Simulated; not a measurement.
**TiTe2As5: from a guess to a relaxed structure**

Computed with DFT PBE, scalar-relativistic, plane waves, PAW. Cutoff 420 eV, Gaussian smearing, Γ-centred meshes. Cell and atoms relax first on a coarse mesh, the cell is then made exact in the group found at 0.06 to 0.08 Å, and last on a converged mesh; the steps can't lower the symmetry of their start. No spin polarisation.

This trial cell of TiTe2As5 was written down by chemical analogy (R-3m, No. 166). Its size is a guess.

Space group R-3m:H (No. 166). a = 3.850 Å, b = 3.850 Å, c = 45.100 Å, α = 90.00°, β = 90.00°, γ = 120.00°
```tsv
atom	site	symmetry	x	y	z
Ti	3a	-3m	0.0000	0.0000	0.0000
Te	6c	3m	0.6667	0.3333	0.9616
As	6c	3m	0.3333	0.6667	0.7917
As	3b	-3m	0.6667	0.3333	0.8333
As	6c	3m	0.0000	0.0000	0.7500
```

The zero of energy is the elements' standard structures at the same level; no fitted shifts are applied.

Question: What does it relax into?

Answer: The symmetry stays R-3m (No. 166). The volume per atom shrinks by 2.1 %, from 24.1 to 23.6 Å³. The shortest distance goes from 2.82 Å (Ti–Te) to 2.58 Å (As–As). The ratio c/a of the conventional cell changes by a factor of 1.12. Conventional cell: a = 3.682 Å, c = 48.295 Å. Ti has 6 Te at 2.77 Å; Te is surrounded by 3 Ti at 2.77 Å; around As on a site of symmetry 3m lie 3 As at 2.58 Å and 3 As at 2.83 Å; around As on a site of symmetry -3m lie 6 As at 2.83 Å; around As on a second site of symmetry 3m lie 3 As at 2.58 Å.

```
Ti Te As
1.0
     1.84099    1.06290   16.09836
    -1.84099    1.06290   16.09836
     0.00000   -2.12579   16.09836
Ti Te As
1 2 5
Direct
  0.00000 0.00000 0.00000
  0.63005 0.63005 0.63005
  0.36995 0.36995 0.36995
  0.12792 0.12792 0.12792
  0.50000 0.50000 0.50000
  0.76416 0.76416 0.76416
  0.87208 0.87208 0.87208
  0.23584 0.23584 0.23584
```

Question: Give its energy and gap.

Answer:

| Quantity | Value |
| --- | --- |
| Formation energy | −0.10 eV/atom |
| Gap on the 12×12×12 mesh of the 8-atom cell | 0 eV (a metal) |

The last run used Gaussian smearing of 0.10 eV. No dispersion correction is applied, so the spacing and binding between layers, chains or molecules are poorly described. These runs have no spin–orbit coupling, which can matter for Te. The reference forms of As and Te are held partly by dispersion forces, which this level lacks. Symmetry constrained the relaxation, so the result can be a saddle point. Another cell of the same search, in P-3m1, lies 161 meV/atom lower, so this cell isn't the stable form at this level.

Wall-clock times, where recorded: PBE single point (8 atoms), 1.9 min; PBE cell relaxation (3 runs, 8 to 16 atoms), 2 to 19 min each. They ran on one thread of Arm Neoverse V1. Launch command: `dft run input.yaml --threads 1 --pin off --max-ram 2560MiB --backend cpu --events-out ev --progress --plain --runs-dir out`. This isn't a like-for-like benchmark. The hosts were shared, so the times are rough. The program was a development build.
